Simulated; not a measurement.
# LaTe (WC type): a single-point run

Aim: a sound single-point run of LaTe (WC type). The structure is shown as the input types it.

Program: an electronic-structure code. Level of theory: DFT PBE, scalar-relativistic, plane waves, PAW. These are calculated values, not measurements.

1 further run of the same task is left out (set aside as unsound or not needed). Runs told in other sessions of the task aren't counted.

## Step 1: Starting point

Symmetry: P-6m2, No. 187, hexagonal system. Conventional cell: a = 4.340 Å, b = 4.340 Å, c = 4.218 Å, α = 90.00°, β = 90.00°, γ = 120.00°. La (site symmetry -6m2) has 6 Te at 3.28 Å in its first shell of neighbours. Te (site symmetry -6m2) has 6 La at 3.28 Å in its first shell of neighbours.

As a file:

```cif
data_structure
_symmetry_space_group_name_H-M 'P 1'
_symmetry_Int_Tables_number 1
_cell_length_a 4.3405
_cell_length_b 4.3405
_cell_length_c 4.2179
_cell_angle_alpha 90.000
_cell_angle_beta 90.000
_cell_angle_gamma 120.000
_cell_volume 68.82
loop_
_atom_site_label
_atom_site_type_symbol
_atom_site_fract_x
_atom_site_fract_y
_atom_site_fract_z
_atom_site_occupancy
La1 La 0.00000 0.00000 0.00000 1
Te1 Te 0.66667 0.33333 0.50000 1
```

## Step 2: The run

input.yaml

```yaml
crystal:
  lattice:
    - [4.340453793005, 0.0, 0.0]
    - [-2.170226896503, 3.758943248695, 0.0]
    - [0.0, 0.0, 4.2179057045]
  atoms:
    - { symbol: La, position: [-3.700743415525e-17, 0.0, 0.0] }
    - { symbol: Te, position: [0.6666666666667, 0.3333333333333, 0.5] }
basis:
  ecutwfc: 420
  ecutrho_ratio: 4
kpoints:
  mp_grid: { grid: [10, 10, 8] }
hamiltonian:
  xc: pbe
scf:
  occupations: { method: gaussian, width: 0.05 }
  mixing: { algorithm: anderson, beta: 0.005, ndim: 1 }
  max_iter: 75
output:
  forces: true
  stress: true
```

Started as:

```bash
dft run input.yaml --threads 2 --pin off --max-ram 2662MiB --backend cpu --events-out ev --progress --plain --runs-dir out
```

**Question.** How will this run end, and is anything wrong with its input?

The program finished normally. Convergence says nothing about whether the input makes sense.

The suspect setting: scf.mixing.algorithm is anderson; scf.mixing.beta is 0.005; scf.mixing.ndim is 1. What could go wrong: mixing too weak. The residual crept for many cycles and then fell at once, which so weak a step can't do by itself: the program changed its mixing. Several mixing settings were changed at once, so this run can't tell how much each is to blame.

Run again and compare: delete scf.mixing.algorithm, scf.mixing.beta and scf.mixing.ndim (the default then holds).

Of two timed runs behind this (inputs of 2 atoms), the shorter took 27 s of wall time and the longer 32 s, on 2 threads of Arm Neoverse V1. Of these: PBE single point, 32 s. The hosts were shared, so the times are rough. The program was a development build.
